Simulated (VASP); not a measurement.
VASP 6.6.1 run: BeSe

INCAR

```
IBRION = -1
LWAVE = .FALSE.
SIGMA = 0.02
GGA = PE
LCHARG = .FALSE.
NELM = 120
NBANDS = 11
PREC = Accurate
LASPH = .TRUE.
ISIF = 2
ISMEAR = -1
NELECT = 7.98
EDIFF = 1E-7
LREAL = .FALSE.
ENCUT = 400
NSW = 0
```

KPOINTS

```
KPOINTS created by Atomic Simulation Environment
0
Gamma
8 8 8
0 0 0
```

POSCAR

```
Be Se
 1.0000000000000000
     0.0000000000000000    2.5552250208000000    2.6008519902999998
     2.5552250208000000    0.0000000000000000    2.6008519902999998
     2.5552250208000000    2.5552250208000000    0.0000000000000000
 Be  Se
   1   1
Cartesian
  0.0000000000000000  0.0000000000000000  0.0000000000000000
  1.2776125104000000  1.2776125104000000  1.3004259951499999
```

The recommended PBE PAW datasets give the neutral cell 8 valence electrons.

Command

```
mpirun -np 1 vasp_std
```

**Question.** How does this run end, and what does it give?

**Answer.** It converged. Results: pressure 1.0 GPa.

OSZICAR

```
N       E                     dE             d eps       ncg     rms          rms(c)
DAV:   1     0.173666298269E+02    0.17367E+02   -0.26669E+03  1298   0.424E+02
DAV:   2    -0.807386853041E+01   -0.25440E+02   -0.24784E+02  1679   0.993E+01
DAV:   3    -0.902633509224E+01   -0.95247E+00   -0.95113E+00  1714   0.195E+01
DAV:   4    -0.902978146892E+01   -0.34464E-02   -0.34461E-02  1518   0.132E+00
DAV:   5    -0.902979220883E+01   -0.10740E-04   -0.10740E-04  1626   0.736E-02    0.339E+00
DAV:   6    -0.894940685981E+01    0.80385E-01   -0.43492E-02  1517   0.110E+00    0.210E+00
DAV:   7    -0.891706169108E+01    0.32345E-01   -0.89104E-02  1584   0.155E+00    0.229E-01
DAV:   8    -0.891818253691E+01   -0.11208E-02   -0.31823E-03  1445   0.327E-01    0.246E-02
DAV:   9    -0.891822229535E+01   -0.39758E-04   -0.43245E-05  1697   0.440E-02    0.230E-02
DAV:  10    -0.891823998241E+01   -0.17687E-04   -0.20137E-05  1472   0.245E-02    0.399E-03
DAV:  11    -0.891824135088E+01   -0.13685E-05   -0.41883E-06  1643   0.997E-03    0.544E-03
DAV:  12    -0.891824139956E+01   -0.48676E-07   -0.35230E-07  1520   0.362E-03
   1 F= -.89182414E+01 E0= -.89180148E+01  d E =-.453117E-03
```

The cell is charged and sits in a uniform background.

On sound settings PBE gives a gap of 2.54 eV on its mesh and a pressure of 1.9 GPa for the intended cell.

Cost: the VASP run behind this (2 atoms in its input) took 8.2 s of wall time on one MPI rank of Intel Xeon Platinum 8488C. The host was shared, so the time is rough.
